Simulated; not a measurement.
Theory: DFT PBE, scalar-relativistic, plane waves, PAW, and for the lanthanide a 4f-in-core norm-conserving potential. Settings: cutoff 770 eV, Γ-centred meshes spaced at most about 0.3 Å⁻¹, and about 0.25 Å⁻¹ or finer for metals (2π included), Gaussian smearing. No spin polarisation.

Each guess is relaxed in cell and atoms at zero pressure, on a coarse mesh first where it starts far from rest and then on a converged one. The steps can't lower the symmetry of the start, but it can rise. Energies are static (0 K, no zero-point motion).

Two unrelaxed guesses for Er₄Cl:

A.

```cif
data_structure
_symmetry_space_group_name_H-M 'Pm-3m'
_symmetry_Int_Tables_number 221
_cell_length_a 5.2127
_cell_length_b 5.2127
_cell_length_c 5.2127
_cell_angle_alpha 90.000
_cell_angle_beta 90.000
_cell_angle_gamma 90.000
_cell_volume 141.64
loop_
_atom_site_label
_atom_site_type_symbol
_atom_site_symmetry_multiplicity
_atom_site_Wyckoff_symbol
_atom_site_fract_x
_atom_site_fract_y
_atom_site_fract_z
_atom_site_occupancy
Er1 Er 3 d 0.50000 0.00000 0.00000 1
Er2 Er 1 a 0.00000 0.00000 0.00000 1
Cl1 Cl 1 b 0.50000 0.50000 0.50000 1
```

B.

```cif
data_structure
_symmetry_space_group_name_H-M 'Pm-3m'
_symmetry_Int_Tables_number 221
_cell_length_a 4.9878
_cell_length_b 4.9878
_cell_length_c 4.9878
_cell_angle_alpha 90.000
_cell_angle_beta 90.000
_cell_angle_gamma 90.000
_cell_volume 124.09
loop_
_atom_site_label
_atom_site_type_symbol
_atom_site_symmetry_multiplicity
_atom_site_Wyckoff_symbol
_atom_site_fract_x
_atom_site_fract_y
_atom_site_fract_z
_atom_site_occupancy
Er1 Er 3 d 0.50000 0.00000 0.00000 1
Er2 Er 1 b 0.50000 0.50000 0.50000 1
Cl1 Cl 1 a 0.00000 0.00000 0.00000 1
```

Question: Where do they end, and which end is lower?

Answer: B ends lower, by 1.12 eV/atom. A: Pm-3m at 28.3 Å³/atom → Pm-3m at 37.3 Å³/atom; B: Pm-3m at 24.8 Å³/atom → Pm-3m at 28.0 Å³/atom. Counting Er atoms around Cl (those within 1.25 times the shortest such distance or 1.15 times the sum of covalent radii, 1.27 where that leaves under three; a plus sign parts nearer from farther groups; the shortest distance is added where it exceeds 1.18 times the sum of covalent radii), the end of A has Cl 12+8 from 4.0 Å and the end of B has Cl 6. End of A. Conventional cell: a = 5.714 Å. Er on a site of symmetry 4/mmm has 2 Er at 2.86 Å, 4 Cl at 4.04 Å and 8 Er at 4.04 Å; Er on a site of symmetry m-3m has 6 Er at 2.86 Å; around Cl lie 12 Er at 4.04 Å. End of B. Conventional cell: a = 5.191 Å. Er on a site of symmetry m-3m has 12 Er at 3.67 Å; around Er on a site of symmetry 4/mmm lie 2 Cl at 2.60 Å and 12 Er at 3.67 Å; around Cl lie 6 Er at 2.60 Å.

Ends held by symmetry can be saddle points.

The lanthanide is trivalent by construction, without f bands, f moments or other valences.
